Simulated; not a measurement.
Structure: a free-standing Janus 1T monolayer of TiOTe, at its r2SCAN minimum. In-plane lattice: a = 3.326 Å, b = 3.326 Å, γ = 120.0°; thickness between the outer nuclei 2.64 Å. Ti is surrounded by 3 O at 2.02 Å and 3 Te at 2.77 Å; O is surrounded by 3 Ti at 2.02 Å; Te is surrounded by 3 Ti at 2.77 Å.

```cif
data_structure
_symmetry_space_group_name_H-M 'P 1'
_symmetry_Int_Tables_number 1
_cell_length_a 3.3260
_cell_length_b 3.3260
_cell_length_c 29.9969
_cell_angle_alpha 90.000
_cell_angle_beta 90.000
_cell_angle_gamma 120.000
_cell_volume 287.37
loop_
_atom_site_label
_atom_site_type_symbol
_atom_site_fract_x
_atom_site_fract_y
_atom_site_fract_z
_atom_site_occupancy
Ti1 Ti 0.00000 0.00000 0.31514 1
O1 O 0.33333 0.66667 0.33647 1
Te1 Te 0.66667 0.33333 0.24848 1
```
The sheet repeats along a and b alone.

The questions ask for values computed with a PAW code on this geometry. (Calculated; non-magnetic; the phase may be known or hypothetical.)

Given (12×12×1 mesh): LDA gives no gap: the lowest nominally empty band dips 0.15 eV below the top of the last filled one (its bottom at K–Γ (0.25 of the way from K), the top at Γ), so the cell is a metal or semimetal at this level.

Task: How does the gap change from LDA to PBE+SOC (12×12×1)?

Result: PBE+SOC gives no gap: the lowest nominally empty band dips 0.14 eV below the top of the last filled one (its bottom at K–Γ (0.25 of the way from K), the top at Γ), so the cell is a metal or semimetal at this level. Spin-orbit coupling itself accounts for -0.026 eV.

Task: What does HSE06 give for the gap (6×6×1 mesh)?

Result: With HSE06 the valence top lies at Γ and the conduction bottom at K–Γ (0.25 of the way from K), 0.39 eV higher; the smallest vertical gap, at Γ–M (0.20 of the way from Γ), is 1.15 eV.

Task: Roughly how does the cost of the HSE06 run (6×6×1) compare with r2SCAN's (12×12×1)?

Result: About 9 times as much (12 core-minutes against 80 core-seconds, on 4 threads of Arm Neoverse N1, on a shared host).

Only the levels marked +SOC include spin-orbit coupling.

Where an edge lies off the special points, it is a point of the mesh or the k point where a search put PBE's edge or least direct gap, reused for the other functionals, whose own edges may lie a little apart.

The meshes of the hybrids are coarse, so their gaps aren't converged to the digits shown.

For some runs the program warns that the potential is rough where the density is thin, which bears on empty states near the vacuum.
